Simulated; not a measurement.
Structure relaxation of Ru3N

Theory: DFT PBE, scalar-relativistic, plane waves, PAW. Cutoff 420 eV, Γ-centred k mesh, Gaussian smearing, no spin polarisation in the final step.

A relaxed cell is given with its space group left out.

```
CELL_PARAMETERS angstrom
4.68671 0.00000 0.00000
0.00000 4.68671 0.00000
0.00000 0.00000 4.68671
ATOMIC_POSITIONS crystal
Ru 0.00000 0.50000 0.25000
Ru 0.00000 0.50000 0.75000
Ru 0.25000 0.00000 0.50000
Ru 0.75000 0.00000 0.50000
Ru 0.50000 0.75000 0.00000
Ru 0.50000 0.25000 0.00000
N 0.00000 0.00000 0.00000
N 0.50000 0.50000 0.50000
```

Formation energies are uncorrected and refer to the elements' standard structures at the same level (N₂ as a molecule).

Task: What space group does it have?

Result: Pm-3n (No. 223). Conventional cell: a = 4.687 Å. Around Ru lie 2 Ru at 2.34 Å, 4 N at 2.62 Å and 8 Ru at 2.87 Å; N has 12 Ru at 2.62 Å.

Task: How far does it lie from the elements in energy?

Result: 1.58 eV/atom.

Task: Is it a metal?

Result: Yes, bands cross the Fermi level on the 8×8×8 mesh.

The final run used a 8×8×8 mesh on its 8-atom cell and 0.10 eV smearing. The k mesh leaves about 4 meV/atom of noise in metals. The cell came from a trial start, so Ru3N may not exist in this structure.

Cost: 3 runs of about 0.76 core-minutes in all, on Intel Xeon 6975P-C (Granite Rapids) (shared hosts).